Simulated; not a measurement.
The calculation used DFT PBE, scalar-relativistic, plane waves, PAW. Settings: cutoff 420 eV, Γ-centred meshes spaced at most about 0.3 Å⁻¹, and about 0.25 Å⁻¹ or finer for metals (2π included), Gaussian smearing. No spin polarisation.

Each guess is relaxed in cell and atoms at zero pressure, on a coarse mesh first where it starts far from rest and then on a converged one. The steps can't lower the symmetry of the start, but it can rise. Energies are static (0 K, no zero-point motion).

Two unrelaxed guesses for Ca3Sn2N:

A.

```
Ca Sn N
1.0
     5.30398    0.00000    0.00000
    -2.65199    4.59338    0.00000
     0.00000    0.00000    6.28021
Ca Sn N
3 2 1
Cartesian
  2.6520 0.0000 3.1401
  -1.3260 2.2967 3.1401
  1.3260 2.2967 3.1401
  0.0000 0.0000 4.7038
  0.0000 0.0000 1.5764
  0.0000 0.0000 3.1401
```

B.

```
Ca Sn N
1.0
     6.03694    0.00000    0.00000
    -3.01847    5.22814    0.00000
     0.00000    0.00000    4.45877
Ca Sn N
3 2 1
Direct
  0.00000 0.50000 0.99502
  0.50000 0.00000 0.99502
  0.50000 0.50000 0.99502
  0.66667 0.33333 0.49615
  0.33333 0.66667 0.49615
  0.00000 0.00000 0.19263
```

Question: Where do they end, and which end is lower?

Answer: B ends lower, by 206 meV/atom. A: P6/mmm at 25.5 Å³/atom → P6/mmm at 46.9 Å³/atom; B: P6mm at 23.5 Å³/atom → P6/mmm at 28.0 Å³/atom. Counting Ca or Sn atoms around N (for each partner element, those within 1.25 times its shortest distance or 1.15 times the sum of covalent radii, where it is the nearest in units of that sum or under 1.3; the shortest distance is added where it exceeds 1.18 times the sum of covalent radii), the end of A has N 2 and the end of B has N 6 from 2.9 Å. End of A. Conventional cell: a = 6.469 Å, c = 7.769 Å. Around Ca lie 2 N at 3.23 Å, 4 Ca at 3.23 Å and 4 Sn at 3.83 Å; Sn is surrounded by 1 N at 2.06 Å, 1 Sn at 3.66 Å, 6 Ca at 3.83 Å and 1 Sn at 4.11 Å; N is surrounded by 2 Sn at 2.06 Å and 6 Ca at 3.23 Å. End of B. Conventional cell: a = 5.892 Å, c = 5.581 Å. Ca is surrounded by 4 Ca at 2.95 Å, 2 N at 2.95 Å and 4 Sn at 3.27 Å; around Sn lie 6 Ca at 3.27 Å and 3 Sn at 3.40 Å; N has 6 Ca at 2.95 Å.

Ends held by symmetry can be saddle points. Neither end is the lowest form computed: that has space group P-3m1 (No. 164) and lies 1.00 eV/atom below the better end. Even the lowest of the cells shown lies +0.37 eV/atom against the elements. A magnetic state wasn't ruled out in cells without spin, among them P6/mmm at 28.0 Å³/atom, P6/mmm at 46.9 Å³/atom. Some structure types and database cells were kept out of the candidates from the start, so a known form may be missing.
